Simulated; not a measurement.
# ThIr5 (CaCu5 type): other levels of theory at one geometry

One table from this session's results is given with a row withheld; the runs are named, their logs left out.

Computed with an electronic-structure code (DFT at several levels, plane waves, PAW, unless a step's input says otherwise).

1 further run of the same task is left out (it didn't finish).

## The starting structure

Symmetry: P6/mmm, No. 191, hexagonal system. The conventional cell has a = 5.330 Å, b = 5.330 Å, c = 4.367 Å, α = 90.00°, β = 90.00°, γ = 120.00°. Th (site symmetry 6/mmm) is surrounded by 18 Ir at 3.08 to 3.45 Å. Around Ir (site symmetry -6m2) lie 6 Ir at 2.67 Å. Around Ir (site symmetry mmm) lie 8 Ir at 2.66 to 2.67 Å.

Coordinates:

```xyz
6
Lattice="5.3296 0.0000 0.0000 -2.6648 4.6156 0.0000 0.0000 0.0000 4.3673" Properties=species:S:1:pos:R:3 pbc="T T T"
Th    0.0000    0.0000    0.0000
Ir    0.0000    3.0771    0.0000
Ir    2.6648    1.5385    0.0000
Ir    2.6648    0.0000    2.1837
Ir    1.3324    2.3078    2.1837
Ir   -1.3324    2.3078    2.1837
```

This cell comes from an earlier session at PBE: 17.906 Å³/atom at 0.00 GPa, on a 6×6×8 mesh, no gap.

Levels to run: PBE+SOC; r²SCAN; PBEsol; LDA. Hardware: 4 threads of AMD EPYC 7R43 (Zen 3), shared host.

Set-up of the first run:

input.yaml

```yaml
crystal:
  lattice:
    - [5.3296174549, 1.0e-10, 0.0]
    - [-2.6648087275, 4.6155841084, 0.0]
    - [0.0, 0.0, 4.3673446384]
  atoms:
    - { symbol: Th, position: [0.0, 0.0, 0.0] }
    - { symbol: Ir, position: [0.3333333333, 0.6666666667, 0.0] }
    - { symbol: Ir, position: [0.6666666667, 0.3333333333, 0.0] }
    - { symbol: Ir, position: [0.5, 0.0, 0.5] }
    - { symbol: Ir, position: [0.5, 0.5, 0.5] }
    - { symbol: Ir, position: [0.0, 0.5, 0.5] }
basis:
  ecutwfc: 420
  ecutrho_ratio: 4
kpoints:
  mp_grid: { grid: [6, 6, 8] }
hamiltonian:
  xc: pbe
scf:
  occupations: { method: gaussian, width: 0.05 }
output:
  forces: true
  stress: true
  eigenvalues: true
  populations: true
  hubbard: { sites: [{ species: Th, l: f }] }
  dos: { projected: true, de: 0.02 }
  write_density: true
  write_potential: true
  elf: true
  volumetric_format: npy
magnetization:
  noncollinear: true
  spin_orbit: true
```

The run is started by

```bash
dft run input.yaml --threads 4 --pin off --max-ram 8192MiB --backend cpu --events-out ev --progress --plain --runs-dir out
```

Among the steps run: PBE+SOC; r²SCAN; PBEsol; LDA.

One table of the session follows, with a row left open; its other results are not shown here.

```
  level  pressure (GPa)
    PBE             0.0
    LDA           -12.4
 PBEsol            -8.2
PBE+SOC               ?
 r²SCAN            -4.2
```

**Question.** Estimate the row for PBE+SOC.

The run gave: pressure (GPa): 0.2. In the column «pressure (GPa)» it is the highest.

The pressure runs from -12.4 GPa (LDA) to 0.2 GPa (PBE+SOC); a negative pressure means that level wants a smaller cell, a positive one a larger cell. Total energies of different levels have different zeros and can't be compared.

Wall times with 6 atoms in the input: LDA single point, 5 s; PBEsol single point, 5.1 s; r2SCAN single point, 13 s; PBE single point, 39 s; PBE single point with spin-orbit coupling, 50 s. They ran on 4 threads of AMD EPYC 7R43 (Zen 3). The times give a sense of scale, and aren't a controlled comparison. The machines were shared with other jobs. The program was a development build.
